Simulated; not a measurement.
## TiSi8Mo3: computed properties

All numbers below come from DFT PBE, scalar-relativistic, plane waves, PAW.

Plane waves to 420 eV, a k mesh through Γ of 10×10×4 on the computed 12-atom cell and Gaussian smearing (0.10 eV); no spin polarisation.

The structure is relaxed at this level of theory with its symmetry kept, and needn't be the ground state of this composition.

```cif
data_structure
_symmetry_space_group_name_H-M 'Cmmm'
_symmetry_Int_Tables_number 65
_cell_length_a 4.5667
_cell_length_b 7.9285
_cell_length_c 9.1001
_cell_angle_alpha 90.000
_cell_angle_beta 90.000
_cell_angle_gamma 90.000
_cell_volume 329.48
loop_
_atom_site_label
_atom_site_type_symbol
_atom_site_symmetry_multiplicity
_atom_site_Wyckoff_symbol
_atom_site_fract_x
_atom_site_fract_y
_atom_site_fract_z
_atom_site_occupancy
Ti1 Ti 2 a 0.00000 0.00000 0.00000 1
Si1 Si 4 i 0.00000 0.33234 0.00000 1
Si2 Si 8 n 0.50000 0.33474 0.75037 1
Si3 Si 4 j 0.00000 0.33384 0.50000 1
Mo1 Mo 4 l 0.50000 0.00000 0.74941 1
Mo2 Mo 2 d 0.00000 0.00000 0.50000 1
```

* Space group: Cmmm (No. 65)
* Volume per atom: 92.6 bohr³
* Formation energy from the elements' standard states (uncorrected): -0.471 eV/atom
* Kohn–Sham band gap: none (metal)
* Density of states at the Fermi level: 3.9 states/eV per cell
* Orbital (Löwdin) character within 0.5 eV of the Fermi level: Mo 4d 39 %, Ti 3d 33 %, Si 3p 20 %

The cell was found from a structure generator's guess, not taken from experiment. Löwdin shares on free-atom orbitals overweight diffuse shells.

Wall times with 12 atoms in the input, where recorded: PBE single point, 6.6 min; PBE cell relaxation, 9.1 min. They ran on one thread of Intel Xeon at 2.5 GHz (Skylake/Cascade Lake). Launch command: `dft run input.yaml --threads 1 --pin off --max-ram 2560MiB --backend cpu --events-out ev --progress --plain --runs-dir out`. Each time covers all that its run computed. The hosts were shared with other jobs. The program was a development build.
